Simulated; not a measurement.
Antifluorite Na2S, relaxed with r2SCAN: it is cubic, Fm-3m (No. 225); a = 6.511 Å in the conventional setting, 23.00 Å³ an atom. S is surrounded by 8 Na at 2.82 Å; Na is surrounded by 4 S at 2.82 Å. It was then strained (isotropic on every length). Unstrained, HSE06 gives 3.526 eV (Γ, 6×6×6 mesh), and the band edges keep their places in every row. Stress is positive in compression. No spin polarisation and no zero-point or thermal motion.

```csv
strain (%),ln(V/V₀),"ΔE_g, HSE06 (eV)","Δpressure, r2SCAN (GPa)"
-1.07,-0.0323,+0.121,+1.06
+1.5,+0.0447,-0.162,-1.25
+2.5,+0.0741,-0.265,-1.94
+4.0,+0.1177,-0.412,-2.81
```

Q: Fit ΔE_g = a x + b x² to these rows by least squares, with x = ln(V/V₀).

A: The normal equations take Σx² = 2.239e-02, Σx³ = 2.093e-03, Σx⁴ = 2.271e-04, ΣxΔE = -7.928e-02 and Σx²ΔE = -7.360e-03, and give a = -3.70 eV, b = +1.7 eV; the largest residual is 0.000 eV. a is the volume deformation potential of this gap.

Q: Fit the change of pressure in the same way.

A: Δpressure = -30.6 x + (58) x² GPa. So B₀ = 30.6 GPa and B′ ≈ 2 × 58/30.6 = 3.8; two terms over so wide a range bias B₀ by a few per cent and B′ by more; the gap's pressure coefficient at zero is −a/B₀ = +121 meV/GPa, with HSE06's a and r2SCAN's B₀.

Q: Predict the withheld row at +2.0 % (x = +0.0594).

A: ΔE_g ≈ -3.70 × (+0.0594) + (1.7) × (+0.0594)² = -0.214 eV, and Δpressure ≈ -1.61 GPa. The runs give -0.214 eV and -1.61 GPa, off by 0.000 eV and 0.00 GPa.

Wall times with 3 atoms in the input: r2SCAN single point (6 runs), 1.8 to 9.8 s each; HSE06 single point (6 runs), 31 s to 1.9 min each. They ran on 2 to 4 threads of Arm Neoverse N1 or Arm Neoverse V1 (where recorded). This isn't a like-for-like benchmark. Some hosts were shared, so the times are rough. The program was a development build.
